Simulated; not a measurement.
# CaSnO3 (perovskite): other levels of theory at one geometry

An exercise on one series of results from a longer session: the logs are not shown, and one member is left open.

Computed with an electronic-structure code (DFT at several levels, plane waves, PAW, unless a step's input says otherwise).

2 further runs of the same task are left out: 2 that didn't finish. Runs told in other sessions of the task aren't counted.

## Starting point

Symmetry: Pm-3m, No. 221, cubic system. The conventional cell has a = 4.062 Å, b = 4.062 Å, c = 4.062 Å, α = 90.00°, β = 90.00°, γ = 90.00°. Ca (site symmetry m-3m) is surrounded by 12 O at 2.87 Å. Sn (site symmetry m-3m) is surrounded by 6 O at 2.03 Å. Around O (site symmetry 4/mmm) lie 2 Sn at 2.03 Å and 4 Ca at 2.87 Å.

As a file:

```
Ca Sn O
1.0
     4.06232    0.00000    0.00000
     0.00000    4.06232    0.00000
     0.00000    0.00000    4.06232
Ca Sn O
1 1 3
Cartesian
  0.0000 0.0000 0.0000
  2.0312 2.0312 2.0312
  0.0000 2.0312 2.0312
  2.0312 2.0312 0.0000
  2.0312 0.0000 2.0312
```

An earlier run at PBE left this cell at 13.408 Å³/atom and -0.01 GPa (8×8×8 mesh), mesh gap 1.40 eV.

Levels to run: PBE+SOC; r²SCAN; PBEsol; LDA; HSE06. Hardware: 4 threads of Arm Neoverse V1, shared host.

The first run:

Input file input.yaml:

```yaml
crystal:
  lattice:
    - [4.0623160223, 0.0, 0.0]
    - [0.0, 4.0623160223, 0.0]
    - [0.0, 0.0, 4.0623160223]
  atoms:
    - { symbol: Ca, position: [0.0, 0.0, 0.0] }
    - { symbol: Sn, position: [0.5, 0.5, 0.5] }
    - { symbol: O, position: [0.0, 0.5, 0.5] }
    - { symbol: O, position: [0.5, 0.5, 0.0] }
    - { symbol: O, position: [0.5, 0.0, 0.5] }
basis:
  ecutwfc: 420
  ecutrho_ratio: 4
kpoints:
  mp_grid: { grid: [8, 8, 8] }
hamiltonian:
  xc: pbe
scf:
  occupations: { method: gaussian, width: 0.05 }
output:
  forces: true
  stress: true
  eigenvalues: true
  populations: true
  dos: { projected: true, de: 0.02 }
  write_density: true
  write_potential: true
  elf: true
  volumetric_format: npy
magnetization:
  noncollinear: true
  spin_orbit: true
```

Run with:

```
> dft run input.yaml --threads 4 --pin off --max-ram 7168MiB --backend cpu --events-out ev --progress --plain --runs-dir out
```

Among the steps run: PBE+SOC; r²SCAN; PBEsol; LDA; HSE06.

One table of the session follows, with a row left open; its other results are not shown here.

```
  level  gap on the mesh (eV)  pressure (GPa)
    PBE                  1.40             0.0
    LDA                  1.23            -9.4
 PBEsol                  1.30            -4.8
PBE+SOC                  1.40             0.0
 r²SCAN                     ?               ?
  HSE06                  3.06            -5.9
```

Q: Estimate the row for r²SCAN from the others.

**Answer.** gap on the mesh (eV): 2.14; pressure (GPa): -5.4. In the column «gap on the mesh (eV)» it lies between PBE+SOC (1.40) and HSE06 (3.06).

The pressure runs from -9.4 GPa (LDA) to 0.0 GPa (PBE); a negative pressure means that level wants a smaller cell, a positive one a larger cell. The gap is widest with HSE06 (3.06 eV) and narrowest with LDA (1.23 eV). Total energies of different levels have different zeros and can't be compared.

Limits of these values: Warnings in the runs' records: stress scf threshold loose, stress exchange threshold loose.

Wall-clock times with 5 atoms in the input: LDA single point, 1.3 s; PBEsol single point, 1.3 s; r2SCAN single point, 3.3 s; PBE single point with spin-orbit coupling, 9.7 s; HSE06 single point, 10 s; PBE single point, 13 s. They ran on 4 threads of Arm Neoverse V1. This isn't a like-for-like benchmark. The machines were shared with other jobs. The program was a development build.
